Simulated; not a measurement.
The following input was run with the unnamed code.

```yaml
crystal:
  lattice:
    - [3.5021931859, 0.0, 0.0]
    - [-1.7510965929, 3.0329882679, 0.0]
    - [0.0, 0.0, 33.2933333376]
  atoms:
    - { symbol: B, position: [0.3333333333, 0.6666666667, 0.4902479256] }
    - { symbol: As, position: [0.6666666667, 0.3333333333, 0.4710164788] }
    - { symbol: Cl, position: [0.3333333333, 0.6666666667, 0.5445955247] }
    - { symbol: Cl, position: [0.6666666667, 0.3333333333, 0.4059342237] }
  periodic: [true, true, false]
basis:
  ecutwfc: 420
kpoints:
  mp_grid: { grid: [6, 6, 1] }
  band_path:
    path:
      - [0, 0, 0]
      - [0.5, 0, 0]
      - [0.333333333333, 0.333333333333, 0]
      - [0, 0, 0]
    npoints: 3
hamiltonian:
  xc: hse06
  dispersion: d3bj
scf:
  occupations: { method: gaussian, width: 0.02 }
output:
  forces: true
  stress: true
  eigenvalues: true
  populations: true
```

It can be run as
```bash
dft run input.yaml --threads 1 --pin off --backend cpu --events-out ev --progress --plain --runs-dir out  # memory cap (--max-ram) not shown
```

All numbers below come from the unnamed code, DFT HSE06+D3(BJ), scalar-relativistic, plane waves, PAW.

Abridged output:

```
Warning: output.stress: scf.convergence.dr2_threshold = 1e-7 eV (the SCF's general default) is looser than the 4e-10 eV advised for a printed stress (1e-10 eV for each atom of the cell: 4). ...
Warning: output.stress: scf.exx.energy_threshold = 1e-6 eV is looser than the 4e-8 eV advised for a stress under a hybrid functional (1e-8 eV for each atom of the cell: 4). ...
Pseudopotentials: kind: paw
Pseudopotential: B, paw, valence charge 3, recommended cutoff 420 eV (normal)
Pseudopotential: As, paw, valence charge 15, recommended cutoff 420 eV (normal)
Pseudopotential: Cl, paw, valence charge 7, recommended cutoff 420 eV (normal)
Functional definition: HSE06
Crystal: 4 atoms, lattice volume = 353.645 Å³
Basis set: ecut = 420 eV, 6897 PW (Γ), exchange–correlation on 48×48×450 points (8 copies of the dense FFT grid, shifted against one another)
Bands: 20, of which v1, the nominal top of the filled ones, is band 16 counted from 1 (15 counted from 0)
Symmetry: 6 space group operations
Space group: P3m1 (ITA 156), of the structure as read, at distance tolerance 7.1e-5 Å
k-points: 7 of 36 (time reversal used)
Initial density: superposition of atomic densities (neutral atoms: chi_scale 0, normalization atom), corrected by the library's trained network
Initial wavefunctions: pseudopotential atomic-orbital guess
Functional: x = pbe(κ = 0.804, μ = 0.21951497), c = pbe(β = 0.06672455), warm-up for x = pbe(κ = 0.804, μ = 0.21951497) + 0.25 (exact − pbe) at short range (hse, ω = 0.20786987 Å⁻¹), c = pbe(β = 0.06672455); HSE06 as pw.x's `hse` composes it (authors' and Libxc's form: `xc: wpbeh`)
SCF iter   1: F=—  HF=-7173.520182 eV  |F-HF|=—  |Δ(HF+E_count)|=         —  Δρ=2.04e-3  dr2=1.25e-1  ethr=1.77e-3  ⟨swp⟩=11.1  Hψ=701  notcnv=0
SCF iter   2: F=—  HF=-7173.600289 eV  |F-HF|=—  |Δ(HF+E_count)|=   8.01e-2  Δρ=4.59e-3  dr2=7.39e-1  ethr=3.90e-4  ⟨swp⟩=6.7  Hψ=421  notcnv=0  defer=15  recentre
SCF iter   3: F=—  HF=-7173.502654 eV  |F-HF|=—  |Δ(HF+E_count)|=   9.76e-2  Δρ=6.62e-4  dr2=7.22e-3  ethr=2.20e-5  ⟨swp⟩=4.4  Hψ=723  notcnv=0  defer=14
SCF iter   4: F=—  HF=-7173.501969 eV  |F-HF|=—  |Δ(HF+E_count)|=   6.85e-4  Δρ=2.58e-4  dr2=2.85e-4  ethr=2.20e-5  ⟨swp⟩=5.0  Hψ=341  notcnv=0  defer=9
SCF iter   5: F=-7173.502263 eV  HF=-7173.502275 eV  |F-HF|=1.20e-5  |Δ(HF+E_count)|=   3.06e-4  Δρ=1.12e-4  dr2=8.38e-5  ethr=8.92e-7  ⟨swp⟩=4.9  Hψ=381  notcnv=0  defer=5
SCF 1 stopped early in 5 iterations: F = -7173.502263 eV  dr2 = 8.38e-5
Initial density: handed on by an earlier stage of this run
Initial wavefunctions: those handed on with the density
Functional: x = pbe(κ = 0.804, μ = 0.21951497) + 0.25 (exact − pbe) at short range (hse, ω = 0.20786987 Å⁻¹), c = pbe(β = 0.06672455); HSE06 as pw.x's `hse` composes it (authors' and Libxc's form: `xc: wpbeh`)
Exchange kernel: α = 0.2500, screened, ω = 0.2079 Å⁻¹, Wigner–Seitz truncation, v(0) = 1046.0580 eV·Å³, q-mesh 6×6×1, nearest image of the exchange supercell L = 21.01 Å, pair-density grid 18×18×144, without the augmentation charges, whose exchange is taken in its separable form by FFT convolution over the k-point mesh (sized by the pseudopotential files, 24×24×225 at the most)
Frozen-core exchange: fock
SCF iter   1: F=—  HF=-7176.152445 eV  |F-HF|=—  |Δ(HF+E_count)|=         —  Δρ=2.56e-3  dr2=2.31e-2  ethr=2.62e-6  ⟨swp⟩=15.0  Hψ=813  notcnv=1
SCF iter   2: F=—  HF=-7176.141427 eV  |F-HF|=—  |Δ(HF+E_count)|=   1.10e-2  Δρ=1.20e-3  dr2=8.70e-3  ethr=2.62e-6  ⟨swp⟩=5.0  Hψ=545  notcnv=0  defer=5
SCF iter   3: F=—  HF=-7176.139947 eV  |F-HF|=—  |Δ(HF+E_count)|=   1.48e-3  Δρ=6.27e-4  dr2=2.37e-3  ethr=2.62e-6  ⟨swp⟩=4.7  Hψ=433  notcnv=0  defer=4
SCF iter   4: F=—  HF=-7176.147368 eV  |F-HF|=—  |Δ(HF+E_count)|=   7.42e-3  Δρ=5.09e-4  dr2=6.52e-4  ethr=2.62e-6  ⟨swp⟩=4.6  Hψ=445  notcnv=0  defer=1
SCF iter   5: F=—  HF=-7176.147145 eV  |F-HF|=—  |Δ(HF+E_count)|=   2.22e-4  Δρ=2.29e-4  dr2=1.20e-4  ethr=1.97e-6  ⟨swp⟩=2.7  Hψ=265  notcnv=0  defer=4
SCF iter   6: F=—  HF=-7176.147099 eV  |F-HF|=—  |Δ(HF+E_count)|=   4.64e-5  Δρ=4.87e-5  dr2=1.88e-5  ethr=3.07e-7  ⟨swp⟩=3.6  Hψ=339  notcnv=0  defer=4
SCF iter   7: F=—  HF=-7176.147254 eV  |F-HF|=—  |Δ(HF+E_count)|=   1.55e-4  Δρ=5.77e-5  dr2=2.92e-5  ethr=1.24e-8  ⟨swp⟩=5.3  Hψ=488  notcnv=0  defer=1
SCF iter   8: F=-7176.147246 eV  HF=-7176.147246 eV  |F-HF|=2.90e-7  |Δ(HF+E_count)|=   7.71e-6  Δρ=7.63e-6  dr2=4.16e-7  ethr=1.24e-8  ⟨swp⟩=4.3  Hψ=335  notcnv=0  defer=2
SCF 2 stopped early in 8 iterations: F = -7176.147246 eV  dr2 = 4.16e-7
  Residual-converged pass: ⟨swp⟩=4.9  Hψ=465  notcnv=0  max |occ|·‖R‖ = 6.5e-6 eV (tolerance 6.7e-6 eV) dr2=4.15e-7  dr2_onsite=2.12e-8  max |Δocc| = 0.0e0
hybrid outer 1: dexx = +9.018e-3 eV, tail = 5.86e-5 eV
Exchange kernel: α = 0.2500, screened, ω = 0.2079 Å⁻¹, Wigner–Seitz truncation, v(0) = 1046.0580 eV·Å³, q-mesh 6×6×1, nearest image of the exchange supercell L = 21.01 Å, pair-density grid 18×18×144, without the augmentation charges, whose exchange is taken in its separable form by FFT convolution over the k-point mesh (sized by the pseudopotential files, 24×24×225 at the most)
Frozen-core exchange: fock
SCF iter   1: F=—  HF=-7176.147446 eV  |F-HF|=—  |Δ(HF+E_count)|=         —  Δρ=1.66e-5  dr2=7.57e-7  ethr=9.16e-7  ⟨swp⟩=6.1  Hψ=321  notcnv=0
SCF iter   2: F=—  HF=-7176.147447 eV  |F-HF|=—  |Δ(HF+E_count)|=   5.19e-7  Δρ=7.01e-6  dr2=1.15e-7  ethr=2.26e-9  ⟨swp⟩=4.1  Hψ=436  notcnv=0
SCF iter   3: F=—  HF=-7176.147447 eV  |F-HF|=—  |Δ(HF+E_count)|=   2.22e-8  Δρ=2.55e-6  dr2=4.34e-8  ethr=2.55e-10  ⟨swp⟩=3.4  Hψ=371  notcnv=0  defer=2
SCF iter   4: F=—  HF=-7176.147447 eV  |F-HF|=—  |Δ(HF+E_count)|=   3.18e-7  Δρ=1.97e-6  dr2=2.94e-8  ethr=2.86e-11  ⟨swp⟩=5.3  Hψ=535  notcnv=0  defer=4
SCF iter   5: F=—  HF=-7176.147447 eV  |F-HF|=—  |Δ(HF+E_count)|=   2.89e-9  Δρ=7.46e-7  dr2=1.60e-8  ethr=2.86e-11  ⟨swp⟩=4.1  Hψ=327  notcnv=0  defer=3
SCF iter   6: F=—  HF=-7176.147447 eV  |F-HF|=—  |Δ(HF+E_count)|=   2.45e-9  Δρ=2.99e-7  dr2=1.85e-9  ethr=2.86e-11  ⟨swp⟩=3.0  Hψ=268  notcnv=0  defer=2
SCF iter   7: F=-7176.147447 eV  HF=-7176.147447 eV  |F-HF|=1.69e-10  |Δ(HF+E_count)|=   4.92e-9  Δρ=2.23e-7  dr2=2.27e-10  ethr=4.08e-12  ⟨swp⟩=4.7  Hψ=369  notcnv=0  defer=4
SCF 3 converged in 7 iterations: F = -7176.147447 eV  dr2 = 2.27e-10
  Residual-converged pass: ⟨swp⟩=3.6  Hψ=345  notcnv=0  max |occ|·‖R‖ = 5.6e-7 eV (tolerance 6.3e-7 eV) dr2=2.30e-10  dr2_onsite=5.35e-11  max |Δocc| = 0.0e0
hybrid outer 2: dexx = +4.180e-7 eV, tail = 2.06e-8 eV, Δε = 2.86e-3 eV (about 1.01e-4 eV left of the loop's levels), ΔF = 4.10e-3 eV/Å (tail 6.85e-4)
hybrid SCF converged: 2 outer / 15 inner (+5 warm-up), last move |dexx| = 4.18e-7 eV, tail = 2.06e-8 eV
Stability not checked: this state was not tested for a lower state beside it, because the functional holds exact exchange (a hybrid, or Hartree-Fock), whose exchange loop this test does not read (fock_operator; see scf.lower_state_search)
Free energy (F): -7176.147447 eV
Frozen-core exchange: fock
Harris-Foulkes:  -7176.147447 eV  (|F-HF|=1.69e-10)
Internal energy: -7176.147447 eV  (E = F + TS)
E sigma→0 (E₀):  -7176.147447 eV
Fermi energy:    -5.029149 eV
--- Per-component energies (eV) ---
  E_band       = -757.647117
  E_kinetic    = 469.930733
  E_local      = -58978.662191  (includes V_loc(G=0)·N_el)
  E_nonlocal   = -601.763631
  E_hartree    = 29272.636685
  E_xc         = -260.939776
  E_vxc        = -287.433274  (∫ρ·V_xc dr)
  E_exx        = -96.839027  (= α·E_x^exact, valence–valence)
  E_paw        = -3200.730690  (= ΣΔE_a)
  E_vpaw       = 288.686176  (= ΣTr[D̂ρ^β])
  E_aug_tail   = 0.000188  (compensation charges beyond the density's cutoff)
  E_ewald      = 26222.003727
  E_disp       = -0.788365  (pairwise vdW)
  E_core_change = -0.995100  (= ΣΔE_core)
  E_smearing   =  0.000000  (= −TS)
--- Forces (eV/Å), atoms counted from 1 ---
  atom   1  B      0.00000000     0.00000000     0.00378553
  atom   2  As     0.00000000     0.00000000    -0.19328397
  atom   3  Cl     0.00000000     0.00000000    -0.23922089
  atom   4  Cl     0.00000000     0.00000000     0.42856863
--- 2D stress c σ (N/m, compression-positive) ---
       -1.013032       0.000000       0.000000
        0.000000      -1.013032       0.000000
        0.000000       0.000000       0.000000
  P = ½ c Tr σ = -1.0130 N/m
--- Band table (eV; the first three rows and the last of 7) ---
  k-point 0: bands = ["-45.9884", "-45.9103", "-45.9103", "-45.7630", "-45.7630", "-24.3445", "-23.7706", "-19.9379", "-13.5142", "-10.8107", "-9.3126", "-9.3126", "-8.5025", "-8.5025", "-6.3360", "-6.3360", "-3.7224", "-2.1935", "-1.0551", "-1.0551"]
  k-point 1: bands = ["-45.9874", "-45.9109", "-45.9105", "-45.7629", "-45.7611", "-24.1610", "-23.6593", "-19.6626", "-13.4310", "-11.0524", "-10.4770", "-9.6956", "-9.1053", "-8.6304", "-7.7715", "-6.7328", "-3.0142", "-2.0971", "-0.2668", "0.1069"]
  k-point 2: bands = ["-45.9854", "-45.9122", "-45.9109", "-45.7627", "-45.7571", "-23.7484", "-23.4353", "-18.9072", "-13.9996", "-12.2739", "-11.2121", "-10.3504", "-9.8920", "-9.3473", "-8.8894", "-7.2666", "-3.0845", "-2.2770", "0.1133", "1.4031"]
  k-point 6: bands = ["-45.9839", "-45.9122", "-45.9121", "-45.7596", "-45.7572", "-23.3590", "-23.3136", "-17.9172", "-14.9000", "-12.7256", "-11.8293", "-11.3904", "-10.3142", "-9.5713", "-9.4799", "-8.9205", "-2.1143", "0.1904", "0.5883", "1.5245"]
  the weakly bound empty levels are not read free of the cell's end (exact_exchange)
--- Löwdin populations: 4 sites ---
  site symbol q [e]
     0      B      3.3505
     1     As     14.2243
     2     Cl      7.0558
     3     Cl      7.2013
  spilling = 0.005254 (of n_electrons = 32.000000)
```

Self-consistency was reached.

Timing: the HSE06+D3(BJ) single point behind this (4 atoms in its input) took 15 min of wall time on one thread (processor not recorded). The unnamed code was a development build.
